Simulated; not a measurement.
The calculation used DFT PBE, scalar-relativistic, plane waves, PAW. All cells share a 420 eV cutoff and Γ-centred k meshes spaced at most about 0.3 Å⁻¹ (about 0.25 or finer for metals, 2π included). No spin polarisation in the final relaxations.

Temperature and zero-point effects are left out. All come from trial cells, and lower structures may exist.

Question: Order these relaxed structures of Zr3F2 by energy, lowest first, with the energy over the lowest of them.
1.

```xyz
5
Lattice="2.9347 1.6944 3.1095 -2.9347 1.6944 3.1095 0.0000 -3.3887 3.1095" Properties=species:S:1:pos:R:3 pbc="T T T"
Zr    0.0000    1.6944    3.1095
Zr   -1.4674   -0.8472    3.1095
Zr    1.4674   -0.8472    3.1095
F     0.0000    0.0000    4.6643
F     0.0000    0.0000    0.0000
```

2.

```xyz
5
Lattice="-2.4002 2.4002 3.8638 2.4002 -2.4002 3.8638 2.4002 2.4002 -3.8638" Properties=species:S:1:pos:R:3 pbc="T T T"
Zr    0.0000    2.4002    1.9319
Zr    2.4002    0.0000    1.9319
Zr    0.0000    0.0000    3.8638
F     0.0000    0.0000    1.6405
F     0.0000    0.0000    6.0871
```

3.

```xyz
5
Lattice="2.7731 1.6011 3.2144 -2.7731 1.6011 3.2144 0.0000 -3.2021 3.2144" Properties=species:S:1:pos:R:3 pbc="T T T"
Zr    0.9709   -1.6817    4.8217
Zr    0.9709    1.6817    4.8217
Zr   -1.9419    0.0000    4.8217
F     0.0000    0.0000    3.1203
F     0.0000    0.0000    6.5230
```

4.

```xyz
5
Lattice="4.5075 0.0000 0.0000 0.0000 4.5075 0.0000 0.0000 0.0000 4.5075" Properties=species:S:1:pos:R:3 pbc="T T T"
Zr    0.0000    2.2538    2.2538
Zr    2.2538    0.0000    2.2538
Zr    2.2538    2.2538    0.0000
F     2.2538    2.2538    2.2538
F     0.0000    0.0000    0.0000
```

Answer: 3 (0 meV/atom), 2 (99 meV/atom), 1 (554 meV/atom), 4 (577 meV/atom). Forms: 3 R32; 2 I4/mmm; 1 R-3m; 4 Pm-3m. Counting F atoms around Zr (those within 1.25 times the shortest such distance or 1.15 times the sum of covalent radii; a plus sign parts nearer from farther groups; a slash parts the counts of unlike sites): cell 3 has Zr 2+2; cell 2 has Zr 2/4; cell 1 has Zr 2; cell 4 has Zr 2.

A magnetic state wasn't ruled out in cells without spin, among them Pm-3m. Cells relaxed within their symmetry can be saddle points. Some candidate types were left out of the draw beforehand, so a known form may be missing.

Run times: 4 of the runs behind this (PBE cell relaxation; inputs of 5 atoms) took 41 s to 5.8 min of wall time each, on one thread of Intel Xeon Platinum 8259CL (Skylake/Cascade Lake). Launch command: `dft run input.yaml --threads 1 --pin off --max-ram 2560MiB --backend cpu --events-out ev --progress --plain --runs-dir out`. The hosts were shared, so the times are rough. The program was a development build.
